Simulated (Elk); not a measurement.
# Turning relativity up and down in Cd (bcc type)

```
CELL_PARAMETERS angstrom
-1.71792 1.71792 1.71792
1.71792 -1.71792 1.71792
1.71792 1.71792 -1.71792
ATOMIC_POSITIONS crystal
Cd 0.00000 0.00000 0.00000
```

The cell is a prototype at a set volume, not relaxed; it needn't be the stable phase.

All numbers are LDA results (scalar-relativistic) from Elk 11.2.3 (with local patches), with a Γ-centred 16×16×16 k mesh, Fermi–Dirac smearing of 0.082 eV, R·Kmax = 7.5, lmax = 8, sphere radii Cd 2.60 bohr, no spin polarisation. Methods: all-electron APW+lo with Dirac cores.

Elk's basis wasn't converged run by run.

The speed of light is multiplied by the factor in the first column at a fixed cell: 100 is the non-relativistic limit, and factors under 1 make relativity stronger than in nature. Core levels are depths below the Fermi level (valence top where gapped); d and s states are counted within 12 eV under the Fermi level.

| c/c0 | N(EF), interpolated DOS (states/eV/atom) | Cd 4s (eV) | Cd 3p splitting (eV) | centre of filled d (eV) | filled s in the sphere (e) | sphere electrons − Z, Cd |
| --- | --- | --- | --- | --- | --- | --- |
| 0.85 | 0.36 | 106.3 | 49.15 | -8.58 | 0.71 | -1.281 |
| 1 | 0.35 | 102.9 | 34.32 | ? | 0.65 | ? |
| 1.15 | 0.35 | 100.9 | 25.42 | -9.28 | 0.62 | ? |
| 2 | 0.33 | 97.0 | 8.06 | -9.79 | 0.56 | -1.320 |
| 100 | 0.33 | 95.1 | 0.00 | -10.04 | 0.54 | -1.326 |

Q: Give the missing entry: row "1", column "centre of filled d (eV)".

A: -9.01.

Q: What belongs in the row "1.15", column "sphere electrons − Z, Cd"?

A: -1.304.

Q: Give the missing entry: row "1", column "sphere electrons − Z, Cd".

A: -1.296.

Cost: 5 timed runs behind this took 18 to 19 s of wall time each (median 19 s), on one thread of Intel Xeon Platinum 8488C (Sapphire Rapids). Launch command: `OMP_NUM_THREADS=1 elk`. The hosts were shared with other jobs, which can slow a run.
